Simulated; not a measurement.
Relaxing Ge₂Pt₃

All numbers below come from an electronic-structure code, DFT PBE, scalar-relativistic, plane waves, PAW. Cutoff 420 eV, Γ-centred k mesh, Gaussian smearing, no spin polarisation in the final step.

The start puts Ge₂Pt₃ on the sites of a reported La2O3 cell (P321, No. 150), with Ge in place of La, Pt in place of O, at a guessed volume.

```xyz
5
Lattice="3.8800 0.0000 0.0000 -1.9400 3.3602 0.0000 0.0000 0.0000 6.0421" Properties=species:S:1:pos:R:3 pbc="T T T"
Ge    0.0000    2.2401    1.5105
Ge    1.9400    1.1201    4.5316
Pt    0.4850    0.8400    0.0000
Pt    2.9100    0.0000    0.0000
Pt   -1.4550    2.5201    0.0000
```

Cell and atoms relax at zero pressure; the relaxation can't lower the symmetry of the start. After a coarse first stage the cell is made exact in the group found at 0.06 Å.

The zero of energy is the elements' standard structures at the same level; no fitted shifts are applied.

(1) Describe the relaxed structure.

(2) What are its volume, energy, density and gap?

## Answers

(1) It ends in P-62m (No. 189). Conventional cell: a = 5.016 Å, c = 3.970 Å. Ge has 6 Pt at 2.61 Å and 3 Ge at 2.90 Å; around Pt lie 4 Ge at 2.61 Å and 6 Pt at 2.82–2.94 Å.

```cif
data_structure
_symmetry_space_group_name_H-M 'P-62m'
_symmetry_Int_Tables_number 189
_cell_length_a 5.0163
_cell_length_b 5.0163
_cell_length_c 3.9703
_cell_angle_alpha 90.000
_cell_angle_beta 90.000
_cell_angle_gamma 120.000
_cell_volume 86.52
loop_
_atom_site_label
_atom_site_type_symbol
_atom_site_symmetry_multiplicity
_atom_site_Wyckoff_symbol
_atom_site_fract_x
_atom_site_fract_y
_atom_site_fract_z
_atom_site_occupancy
Ge1 Ge 2 d 0.33333 0.66667 0.50000 1
Pt1 Pt 3 f 0.32405 0.32405 0.00000 1
```

(2) The volume per atom is 17.30 Å³ and the density is 14.02 g/cm³. The energy over the elements is -0.18 eV/atom. The gap on the 9×9×10 mesh is 0 eV (a metal).

The final run used a 9×9×10 mesh on its 5-atom cell and 0.10 eV smearing. The k mesh leaves about 4 meV/atom of noise in metals. Spin–orbit coupling is left out. A structure relaxed within its symmetry needn't be a true minimum.

Run times: 5 timed runs behind this took 1.4 s to 4.3 min of wall time each (median 12 s), on one thread (processor not recorded). Of these: PBE single point, 12 s; PBE cell relaxation (2 runs), 3.4 to 4.3 min each. This isn't a like-for-like benchmark. The program was a development build.
